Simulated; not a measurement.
Structure: a 12-atom cell of SiGe3O8 built on monoclinic HfO2 (relaxed group P2), at its r2SCAN minimum. Space group P2 (No. 3), monoclinic; conventional cell a = 4.251 Å, b = 5.255 Å, c = 4.698 Å, β = 90.6°, 8.74 Å³ an atom. Si has 6 O at 1.77–1.84 Å; Ge has 6 O at 1.86–1.92 Å; Ge has 6 O at 1.85–1.91 Å; Ge has 6 O at 1.85–1.96 Å; O has 1 Si at 1.77 Å and 2 Ge at 1.89–1.96 Å; O has 1 Si at 1.79 Å and 2 Ge at 1.86–1.91 Å; O has 3 Ge at 1.85–1.92 Å; O has 1 Si at 1.84 Å and 2 Ge at 1.87 Å.

4 runs of a PAW code on this cell differ in the functional (and in the settings that go with it). Levels are in eV from each run's valence top; v1 is the last filled band, c1 the first empty one.

Run A, mean stress -1.6 GPa (compression positive):
```
point     v4     v3     v2     v1    c1    c2
    Γ  -0.70  -0.40  -0.23   0.00  5.42  8.83
    Z  -1.43  -1.34  -0.23  -0.12  7.64  8.12
    D  -0.75  -0.68  -0.63  -0.45  8.72  9.15
```

Run B, mean stress 0.0 GPa (compression positive):
```
point     v4     v3     v2     v1    c1    c2
    Γ  -0.73  -0.36  -0.18   0.00  3.51  6.76
    Z  -1.41  -1.33  -0.19  -0.09  5.60  6.07
    D  -0.68  -0.59  -0.55  -0.39  6.60  7.00
```

Run C, mean stress -1.6 GPa (compression positive):
```
point     v4     v3     v2     v1    c1    c2
    Γ  -0.70  -0.40  -0.22   0.00  4.69  8.06
    Z  -1.43  -1.33  -0.22  -0.11  6.87  7.35
    D  -0.74  -0.67  -0.62  -0.44  7.94  8.37
```

Run D, mean stress +10.9 GPa (compression positive):
```
point     v4     v3     v2     v1    c1    c2
    Γ  -0.74  -0.34  -0.17   0.00  2.78  5.96
    Z  -1.39  -1.31  -0.18  -0.09  4.87  5.30
    D  -0.67  -0.57  -0.53  -0.38  5.81  6.20
```

Task: Match the runs to PBE, r2SCAN, HSE06, PBE0.

Result: A is PBE0, B is r2SCAN, C is HSE06, D is PBE. In order of the gap: PBE 2.78, r2SCAN 3.51, HSE06 4.69, PBE0 5.42 eV. The stress vanishes for r2SCAN, which relaxed the cell.

Simulation only: spin-unpolarised, and no claim that this is the phase found in nature.

The runs are scalar-relativistic, without spin-orbit coupling.

The stress of a hybrid is loosely converged in these runs.

The meshes of the hybrids are coarse, so their gaps aren't converged to the digits shown.

Wall-clock times with 12 atoms in the input: PBE band structure, 4.5 s; r2SCAN single point, 5.8 s; r2SCAN relaxation, 36 s; PBE relaxation, 45 s; HSE06 single point, 69 s; PBE0 single point, 72 s. They ran on one NVIDIA H100 GPU, with 2 threads of AMD EPYC 7R13 (Zen 3). The times give a sense of scale, and aren't a controlled comparison. The hosts were shared, so the times are rough. The program was a development build.
